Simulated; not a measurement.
**GaAs: relaxing the atoms and single point**

Aim: for GaAs, 2 runs in a chain (relaxing the atoms and single point).

Program: an electronic-structure code. Level of theory: DFT PBE, scalar-relativistic, plane waves, PAW, and further levels as typed in the inputs. These are calculated values, not measurements.

### Step 1. The structure to begin with

Symmetry: R3m, No. 160, trigonal system. Conventional cell: a = 4.015 Å, b = 4.015 Å, c = 9.900 Å, α = 90.00°, β = 90.00°, γ = 120.00°. Around Ga (site symmetry 3m) lie 4 As at 2.46 to 2.48 Å. As (site symmetry 3m) is surrounded by 4 Ga at 2.46 to 2.48 Å.

Structure file:

```xyz
2
Lattice="0.0126 2.8516 2.8516 2.8516 0.0126 2.8516 2.8516 2.8516 0.0126" Properties=species:S:1:pos:R:3 pbc="T T T"
Ga    0.0000    0.0000    0.0000
As    1.4290    1.4290    1.4290
```

### Step 2. Relaxing the atoms: GaAs, no spin

Contents of input.yaml:

```yaml
crystal:
  lattice:
    - [0.0125622221, 2.8516244445, 2.8516244445]
    - [2.8516244445, 0.0125622221, 2.8516244445]
    - [2.8516244445, 2.8516244445, 0.0125622221]
  atoms:
    - { symbol: Ga, position: [0.0, 0.0, 0.0] }
    - { symbol: As, position: [0.25, 0.25, 0.25] }
scf:
  occupations: { method: gaussian, width: 0.01 }
output:
  forces: true
  stress: true
hamiltonian:
  xc: pbe
kpoints:
  mp_grid: { grid: [8, 8, 8] }
relax:
  f_tol: 0.001
```

Started as:

```
dft run input.yaml --threads 8 --pin off --max-ram 16384MiB --backend cpu --events-out ev --progress --plain --runs-dir out
```

Output:

```text
Warning: output.stress: scf.convergence.dr2_threshold = 1e-9 eV (the default of a walk held to its f_tol) is looser than the 2e-10 eV advised for a printed stress (1e-10 eV for each atom of the cell: 2). What an SCF threshold leaves in a stress goes as its square root, and in the free energy as the threshold itself, and one threshold admits the most on a small cell: of the crystals measured, under no hybrid functional and no lock of the moments, on runs that ended without the residual-converged pass, on stresses that held no estimate of that error, the worst erred by over 100 MPa in a component at 1e-7 eV an atom and by under 5 at 1e-10. Every solve of this run answers to scf.convergence.dr2_threshold, and the tensor of one is reported: a single SCF on the reported geometry and on this run's grids (its basis.xc_grid and basis.ecutrho_ratio typed), with scf.convergence.dr2_threshold at 2e-10 eV or tighter, prints it and tightens no other solve. Else set scf.convergence.dr2_threshold to 2e-10 eV or tighter. The threshold is an SCF's pass mark: one that does not reach it within its budget of iterations ends unconverged, or closes short of it on a stop that the run arms, and scf.convergence.dr2_threshold's page says what that costs each kind of run
Warning: RAYON_NUM_THREADS=8 ignored (pool sized by the plan → 8); use --threads N
Engine: dft, aarch64-unknown-linux-gnu
Pseudopotentials: kind: paw
Pseudopotential: Ga, paw, valence charge 13, recommended cutoff 420 eV (normal), Ga.paw
Pseudopotential: As, paw, valence charge 15, recommended cutoff 420 eV (normal), As.paw
Functional definition: PBE
  parameter kappa = 0.804
  parameter beta = 0.06672455060314922
  exchange = pbe_x(kappa = kappa, mu = beta*pi^2/3)
  correlation = pbe_c(beta = beta)
Crystal: 2 atoms, lattice volume = 46.071 Å³
Basis set: ecut = 420 eV, 893 PW (Γ), exchange–correlation on 54×54×54 points (8 copies of the dense FFT grid, shifted against one another)
Bands: 18, of which v1, the nominal top of the filled ones, is band 14 counted from 1 (13 counted from 0)
Symmetry: 6 space group operations
Space group: R3m (ITA 160), of the structure as read, at distance tolerance 3.6e-5 Å
k-points: 65 of 512 (time reversal used)
Non-local potential: Ga, projectors of the file, l = 0: 2, l = 1: 2, l = 2: 3, l = 3: 1
Non-local potential: As, projectors of the file, l = 0: 2, l = 1: 2, l = 2: 3, l = 3: 1
PAW form: soft (Blöchl's): semilocal exchange-correlation on the pseudo side does not see the compensation charge
PAW one-centre angular grid: Ga, 590 points (default); XC on 64 Gauss nodes
PAW one-centre angular grid: As, 590 points (default); XC on 64 Gauss nodes
Initial density: superposition of atomic densities (neutral atoms: chi_scale 0, normalization atom), corrected by the library's trained network
Initial wavefunctions: pseudopotential atomic-orbital guess
Functional: x = pbe(κ = 0.804, μ = 0.2195149727645171), c = pbe(β = 0.06672455060314922)
SCF iter   1: F=—  HF=-8639.848504 eV  |F-HF|=—  |Δ(HF+E_count)|=         —  Δρ=1.80e-3  dr2=2.52e-3  ethr=1.77e-3  ⟨swp⟩=6.0  Hψ=5517  notcnv=0
preconditioner: auto → none  [insulator: Δε(μ)=0.355 eV  Ē_g=15.397 eV  σ=0.010 eV  W_gap=1.00  n_scr=14 (ndim 8)  ℏωp=23.2 eV  f_vac=0.094  D(μ)=0.00/eV (n_scr^D=0)  ε∞_Penn≈3.3]
SCF iter   2: F=—  HF=-8639.847638 eV  |F-HF|=—  |Δ(HF+E_count)|=   8.65e-4  Δρ=8.24e-4  dr2=2.94e-4  ethr=9.01e-6  ⟨swp⟩=2.4  Hψ=2560  notcnv=0
SCF iter   3: F=—  HF=-8639.847576 eV  |F-HF|=—  |Δ(HF+E_count)|=   6.27e-5  Δρ=2.67e-4  dr2=3.89e-5  ethr=1.05e-6  ⟨swp⟩=2.0  Hψ=2015  notcnv=0
SCF iter   4: F=—  HF=-8639.847591 eV  |F-HF|=—  |Δ(HF+E_count)|=   1.53e-5  Δρ=1.27e-4  dr2=9.56e-6  ethr=1.39e-7  ⟨swp⟩=2.0  Hψ=1693  notcnv=0
SCF iter   5: F=—  HF=-8639.847599 eV  |F-HF|=—  |Δ(HF+E_count)|=   7.49e-6  Δρ=2.97e-5  dr2=4.41e-7  ethr=3.42e-8  ⟨swp⟩=2.0  Hψ=1430  notcnv=0
SCF iter   6: F=-8639.847599 eV  HF=-8639.847599 eV  |F-HF|=6.33e-9  |Δ(HF+E_count)|=   4.74e-7  Δρ=3.24e-6  dr2=7.32e-9  ethr=3.57e-10  ⟨swp⟩=4.2  Hψ=4138  notcnv=0
SCF 1 converged in 6 iterations: F = -8639.847599 eV  dr2 = 7.32e-9
relax step   1: F+E_penalty+E_count = -8639.84759904 eV  Δ(F+E_penalty+E_count) = +0.000e0 eV  max|allowed force component| = 3.054e-2 eV/Å  Δτ_max = 0.0000 Å  (6 SCF iters, dr2 threshold 1.00e-7 eV, accepted)
Initial density: handed on by an earlier stage of this run
Initial wavefunctions: those handed on with the density
iter 1 solved again at ethr=4.34e-8 eV; its pass at ethr=3.10e-3 eV (dr2=1.22e-5 eV) is discarded
SCF iter   1: F=—  HF=-8639.847754 eV  |F-HF|=—  |Δ(HF+E_count)|=         —  Δρ=2.71e-4  dr2=1.20e-5  ethr=4.34e-8  ⟨swp⟩=2.0  Hψ=4364  notcnv=0
preconditioner: auto → none  [insulator: Δε(μ)=0.354 eV  Ē_g=15.385 eV  σ=0.010 eV  W_gap=1.00  n_scr=14 (ndim 8)  ℏωp=23.2 eV  f_vac=0.083  D(μ)=0.00/eV (n_scr^D=0)  ε∞_Penn≈3.3]
SCF iter   2: F=—  HF=-8639.847752 eV  |F-HF|=—  |Δ(HF+E_count)|=   2.71e-6  Δρ=1.17e-4  dr2=2.17e-6  ethr=4.29e-8  ⟨swp⟩=2.0  Hψ=1671  notcnv=0
SCF iter   3: F=-8639.847752 eV  HF=-8639.847752 eV  |F-HF|=1.78e-8  |Δ(HF+E_count)|=   2.21e-7  Δρ=1.10e-5  dr2=2.34e-8  ethr=2.08e-10  ⟨swp⟩=4.0  Hψ=4915  notcnv=0
SCF 2 converged in 3 iterations: F = -8639.847752 eV  dr2 = 2.34e-8
relax step   2: F+E_penalty+E_count = -8639.84775199 eV  Δ(F+E_penalty+E_count) = -1.530e-4 eV  max|allowed force component| = 5.451e-3 eV/Å  Δτ_max = 0.0024 Å  (3 SCF iters, dr2 threshold 5.83e-8 eV, accepted)
SCF iter   1: F=—  HF=-8639.847759 eV  |F-HF|=—  |Δ(HF+E_count)|=         —  Δρ=6.59e-5  dr2=6.91e-7  ethr=2.00e-8  ⟨swp⟩=2.1  Hψ=3001  notcnv=0
preconditioner: auto → none  [insulator: Δε(μ)=0.352 eV  Ē_g=15.385 eV  σ=0.010 eV  W_gap=1.00  n_scr=14 (ndim 8)  ℏωp=23.2 eV  f_vac=0.083  D(μ)=0.00/eV (n_scr^D=0)  ε∞_Penn≈3.3]
SCF iter   2: F=—  HF=-8639.847757 eV  |F-HF|=—  |Δ(HF+E_count)|=   2.37e-6  Δρ=2.89e-5  dr2=1.30e-7  ethr=2.47e-9  ⟨swp⟩=2.1  Hψ=2207  notcnv=0
SCF iter   3: F=—  HF=-8639.847757 eV  |F-HF|=—  |Δ(HF+E_count)|=   5.24e-8  Δρ=3.58e-6  dr2=4.08e-9  ethr=4.63e-10  ⟨swp⟩=2.1  Hψ=1689  notcnv=0
SCF iter   4: F=-8639.847757 eV  HF=-8639.847757 eV  |F-HF|=1.98e-9  |Δ(HF+E_count)|=   1.22e-9  Δρ=1.67e-6  dr2=1.25e-9  ethr=6.63e-12  ⟨swp⟩=4.2  Hψ=4185  notcnv=0
SCF 3 converged in 4 iterations: F = -8639.847757 eV  dr2 = 1.25e-9
relax step   3: F+E_penalty+E_count = -8639.84775708 eV  Δ(F+E_penalty+E_count) = -5.087e-6 eV  max|allowed force component| = 4.077e-5 eV/Å  Δτ_max = 0.0005 Å  (4 SCF iters, dr2 threshold 1.86e-9 eV, accepted)
iter 1 solved again at ethr=4.34e-12 eV; its pass at ethr=3.10e-3 eV (dr2=1.21e-9 eV) is discarded
SCF iter   1: F=—  HF=-8639.847758 eV  |F-HF|=—  |Δ(HF+E_count)|=         —  Δρ=1.65e-6  dr2=1.24e-9  ethr=4.34e-12  ⟨swp⟩=1.6  Hψ=3955  notcnv=0
SCF iter   2: F=-8639.847757 eV  HF=-8639.847757 eV  |F-HF|=2.42e-10  |Δ(HF+E_count)|=   1.07e-6  Δρ=7.07e-7  dr2=1.86e-10  ethr=3.57e-12  ⟨swp⟩=2.3  Hψ=4467  notcnv=0
SCF 4 converged in 2 iterations: F = -8639.847757 eV  dr2 = 1.86e-10
relax step   4: F+E_penalty+E_count = -8639.84775708 eV  Δ(F+E_penalty+E_count) = -1.188e-9 eV  max|allowed force component| = 4.416e-5 eV/Å  Δτ_max = 0.0000 Å  (2 SCF iters, accepted)
SCF converged after 2 iterations
Free energy (F): -8639.847757 eV
Harris-Foulkes:  -8639.847757 eV  (|F-HF|=2.42e-10)
Internal energy: -8639.847757 eV  (E = F + TS)
E sigma→0 (E₀):  -8639.847757 eV
Fermi energy:    8.113850 eV
--- Per-component energies (eV) ---
  E_band       = -318.273090
  E_kinetic    = 218.952432
  E_local      = -3943.922203  (includes V_loc(G=0)·N_el)
  E_nonlocal   = -245.760228
  E_hartree    = 1984.665328
  E_xc         = -148.219012
  E_vxc        = -137.155550  (∫ρ·V_xc dr)
  E_paw        = -3824.357658  (= ΣΔE_a)
  E_vpaw       = -179.717791  (= ΣTr[D̂ρ^β])
  E_aug_tail   = -0.000106  (compensation charges beyond the density's cutoff)
  E_ewald      = -2681.206311
  E_smearing   = -0.000000  (= −TS)
  E_closure    = -0.000000  (closes the sum)
  Σ components = -8639.847757   (vs F -8639.847757, Δ=0.00e0)
--- Forces (eV/Å), atoms counted from 1 ---
  atom   1  Ga     0.00004285     0.00004285     0.00004285
  atom   2  As    -0.00004548    -0.00004548    -0.00004548
  max |Σ_I F_I| component: 2.63e-6 eV/Å
--- Stress (GPa, compression-positive) ---
        1.846869      -0.238006      -0.238006
       -0.238006       1.846869      -0.238006
       -0.238006      -0.238006       1.846869
  P = ⅓ Tr σ = 1.8469 GPa (18.469 kbar)
--- Relaxed structure (4 steps of the walk, 4 accepted, 0 SCFs on fresh bases) ---
  F+E_penalty+E_count = -8639.84775708 eV   max|allowed force component| = 4.416e-5 eV/Å
  atoms:
    - { symbol: Ga, position: [0.00030038097821816467, 0.0003003809782181649, 0.00030038097821816467] }
    - { symbol: As, position: [0.24969961902178178, 0.24969961902178178, 0.2496996190217819] }
```

Run time: 3.9 s. Hardware: 8 threads of Arm Neoverse N1, shared host; peak memory 0.45 GiB.

The steps of the relaxation:

| step | E - E(step 1) (eV/cell) | largest force component (eV/Å) |
| --- | --- | --- |
| 1 | 0.0000 | 0.0305 |
| 2 | -0.0002 | 0.0055 |
| 3 | -0.0002 | 0.0000 |
| 4 | -0.0002 | 0.0000 |

Step 1 is the start.

[end of part 1 of 2]
